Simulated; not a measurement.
Input

```yaml
crystal:
  lattice:
    - [2.8209739645, 0.0, 0.0]
    - [0.0, 2.8209739645, 0.0]
    - [0.0, 0.0, 2.8209739645]
  atoms:
    - { symbol: Ag, position: [0.0, 0.0, 0.0] }
hamiltonian:
  xc: blyp
  pseudopotentials:
    kind: paw
    paw:
      Ag: "pseudopotentials/Ag.paw"
basis:
  ecutwfc: 420
  fft_grid_basis: typed
kpoints:
  mp_grid: { grid: [13, 13, 13], shift: [0, 0, 0] }
magnetization:
  spin_polarized: false
scf:
  occupations: { method: fermi_dirac, width: 0.1 }
  lower_state_search: "off"
output:
  stress: true
  write_density: true
  write_potential: true
  elf: true
  volumetric_format: npy
```

and its output:

```
Engine: dft, aarch64-unknown-linux-gnu
Pseudopotentials: kind: paw
Pseudopotential: Ag, paw, valence charge 19, recommended cutoff 420 eV (normal) 
Functional definition: BLYP
  parameter beta = 0.0042
  parameter a = 0.04918
  parameter b = 0.132
  parameter c = 0.2533
  parameter d = 0.349
  exchange = b88_x(beta = beta)
  correlation = lyp_c(a = a, b = b, c = c, d = d)
Crystal: 1 atoms, lattice volume = 22.449 Å³
Basis set: ecut = 420 eV, 461 PW (Γ), exchange–correlation on 40×40×40 points (8 copies of the dense FFT grid, shifted against one another)
Bands: 14, of which v1, the nominal top of the filled ones, is band 10 counted from 1 (9 counted from 0)
Symmetry: 48 space group operations
Space group: Pm-3m (ITA 221), of the structure as read, at distance tolerance 2.8e-5 Å
k-points: 84 of 2197
Non-local potential: Ag, projectors of the file, l = 0: 3, l = 1: 2, l = 2: 2, l = 3: 1
PAW form: soft (Blöchl's): semilocal exchange-correlation on the pseudo side does not see the compensation charge
PAW frozen core: Ag, regenerated for the run's functional, and the local potential with it (the file was generated under x = pbe(κ = 0.804, μ = 0.2195149727645171), c = pbe(β = 0.06672455060314922))
PAW one-centre angular grid: Ag, 590 points (default); XC on 64 Gauss nodes
Initial density: superposition of atomic densities (neutral atoms: chi_scale 0, normalization atom), corrected by the library's trained network
Initial wavefunctions: pseudopotential atomic-orbital guess
Functional: x = b88, c = lyp
SCF iter   1: F=—  HF=-7605.561217 eV  |F-HF|=—  |Δ(HF+E_count)|=         —  Δρ=3.40e-3  dr2=1.48e-3  ethr=1.77e-3  ⟨swp⟩=5.0  Hψ=5877  notcnv=0
SCF iter   2: F=—  HF=-7605.561663 eV  |F-HF|=—  |Δ(HF+E_count)|=   4.47e-4  Δρ=2.14e-3  dr2=8.19e-4  ethr=7.81e-6  ⟨swp⟩=1.4  Hψ=1951  notcnv=0
SCF iter   3: F=—  HF=-7605.561946 eV  |F-HF|=—  |Δ(HF+E_count)|=   2.83e-4  Δρ=1.22e-3  dr2=2.46e-4  ethr=4.31e-6  ⟨swp⟩=2.0  Hψ=1557  notcnv=0
SCF iter   4: F=—  HF=-7605.561890 eV  |F-HF|=—  |Δ(HF+E_count)|=   5.55e-5  Δρ=2.73e-4  dr2=7.06e-6  ethr=1.30e-6  ⟨swp⟩=2.3  Hψ=1752  notcnv=0
SCF iter   5: F=—  HF=-7605.561923 eV  |F-HF|=—  |Δ(HF+E_count)|=   3.30e-5  Δρ=2.37e-5  dr2=1.07e-7  ethr=3.72e-8  ⟨swp⟩=2.1  Hψ=1561  notcnv=0
SCF iter   6: F=-7605.561924 eV  HF=-7605.561924 eV  |F-HF|=3.58e-9  |Δ(HF+E_count)|=   2.19e-7  Δρ=2.52e-6  dr2=8.10e-10  ethr=5.26e-10  ⟨swp⟩=9.1  Hψ=7242  notcnv=0
SCF 1 converged in 6 iterations: F = -7605.561924 eV  dr2 = 8.10e-10
SCF converged after 6 iterations
Free energy (F): -7605.561924 eV
Harris-Foulkes:  -7605.561924 eV  (|F-HF|=3.58e-9)
Internal energy: -7605.551515 eV  (E = F + TS)
E sigma→0 (E₀):  -7605.556719 eV
Entropy (-TS):   -0.010409 eV (-10.409 meV/atom)
Fermi energy:    12.386022 eV
--- Per-component energies (eV) ---
  E_band       = -320.582852
  E_kinetic    = 527.454069
  E_local      = -2703.937705  (includes V_loc(G=0)·N_el)
  E_nonlocal   = 78.209771
  E_hartree    = 1208.929263
  E_xc         = -181.943706
  E_vxc        = -230.471909  (∫ρ·V_xc dr)
  E_paw        = -3920.171319  (= ΣΔE_a)
  E_vpaw       = -409.695426  (= ΣTr[D̂ρ^β])
  E_aug_tail   = 0.000274  (compensation charges beyond the density's cutoff)
  E_ewald      = -2614.175863
  E_core_change = 0.083701  (= ΣΔE_core)
  E_smearing   = -0.010409  (= −TS)
  E_closure    = 0.000000  (closes the sum)
  Σ components = -7605.561924   (vs F -7605.561924, Δ=0.00e0)
--- Stress (GPa, compression-positive) ---
       -0.096128      -0.000000       0.000000
        0.000000      -0.096128       0.000000
        0.000000       0.000000      -0.096128
  P = ⅓ Tr σ = -0.0961 GPa (-0.961 kbar)
--- Band table (eV; the first three rows and the last of 84) ---
  k-point 0: bands = ["-79.2035", "-42.6154", "-42.6154", "-42.6154", "6.4425", "6.9340", "6.9340", "9.4763", "9.4763", "9.4763", "25.6072", "25.6072", "25.6072", "30.5865"]
  k-point 1: bands = ["-79.2030", "-42.6220", "-42.6149", "-42.6149", "6.5607", "6.9479", "7.0160", "9.4251", "9.4251", "9.4806", "24.4432", "25.7886", "25.7886", "30.5094"]
  k-point 2: bands = ["-79.2017", "-42.6401", "-42.6135", "-42.6135", "6.8086", "6.9865", "7.3563", "9.2861", "9.2861", "9.4924", "22.2923", "26.3127", "26.3127", "30.2893"]
  k-point 83: bands = ["-79.1797", "-42.7068", "-42.7067", "-42.7067", "7.4443", "7.4650", "7.4650", "10.1314", "10.1314", "19.4979", "20.2613", "20.2613", "22.9056", "25.8597"]
```

Cost: the BLYP equation of state behind this took 1.5 s (wall time) on 2 threads of Arm Neoverse V1. The host was shared with other jobs. The program was a development build.
